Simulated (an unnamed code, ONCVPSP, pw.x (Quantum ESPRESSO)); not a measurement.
**Equation-of-state test of one ONCV potential (Os)**

Os (Z = 76), optimised norm-conserving Vanderbilt (ONCV), made with ONCVPSP 4.0.1.1 (patched build) (PBEsol, scalar-relativistic). Core [Kr] 4d10 4f14, reference 5s2 5p6 5d6 6s2. Waves: 5s+6s: rc 1.65 bohr, ncon 4, nbas 7, qcut 9.3 1/bohr, 2 projectors; 5p: rc 1.90 bohr, ncon 4, nbas 8, qcut 9.3 1/bohr, 1 projector; 5d: rc 2.50 bohr, ncon 4, nbas 8, qcut 7.4 1/bohr, 2 projectors, debl 1.5 Ha. Local part: polynomial inside 1.40 bohr (lpopt 5, dvloc0 -1 Ha). Core correction: Teter function fitted to the true core (icmod 2), fcfact 0.2.

Atomic tests: cutoffs needed: 27 Ha and 32 Ha (the cutoffs (Ha) at which the residual kinetic energy of the hardest occupied pseudo-wave falls to 1 and 0.1 mHa per electron); ghost test: no bound ghost flagged; GHOST(+) flagged for d at 98.8 eV, s at 289.4 eV; largest excitation error: -164 meV (all-electron minus pseudo) for 5s2 5p5 5d6 6s2, out of 4 test configurations.

Crystal test: fcc Os in pw.x 7.5, no spin, 15³ k-points, Fermi–Dirac smearing 0.01 Ry, cutoffs 75/300 Ry. The reference is all-electron LAPW (unnamed code) with the same functional, mesh and smearing; V0 and B0 come from Birch–Murnaghan fits to the pressures at five volumes. Errors are pseudo minus all-electron; Δ is the rms difference of the E(V) curves that follow from these fits, minima aligned, over ±6 % about the mean V0. Mesh and smearing are coarse, so the numbers serve the comparison and aren't converged zero-temperature values; the lattice is a test structure that the element need not adopt.

All-electron: a0 = 3.821 Å (V0 = 13.94 Å³/atom), B0 = 421.5 GPa.

**Question.** How far does the potential miss the all-electron equation of state?

**Answer.** mean pressure error (GPa): -11.59; a0 (Å): 3.786; a0 error (%): -0.92; B0 error (%): +5.1; Δ (meV/atom): 36.1. This is a poor potential for the solid.

| V (Å³/atom) | P all-electron (GPa) | P pseudo (GPa) |
| --- | --- | --- |
| 13.250 | 24.33 | 10.93 |
| 13.598 | 11.25 | -1.14 |
| 13.947 | -0.08 | -11.58 |
| 14.296 | -9.89 | -20.59 |
| 14.644 | -18.38 | -28.35 |

**Question.** At the middle volume, how do free energy and pressure move when the wave cutoff is lowered (ecutrho kept at four times it)?

**Answer.**

```json
{"cutoff (Ry)": "34", "shift of F (meV/atom)": "+2113.8", "shift of P (GPa)": "-76.32"}
{"cutoff (Ry)": "45", "shift of F (meV/atom)": "+376.5", "shift of P (GPa)": "-22.00"}
{"cutoff (Ry)": "60", "shift of F (meV/atom)": "+19.1", "shift of P (GPa)": "-1.91"}
```

The run at the middle volume (120 k-points, 9 iterations) took about 50 s on one core of a shared host (Neoverse-N1, 64 threads, 124 GiB, load 51).
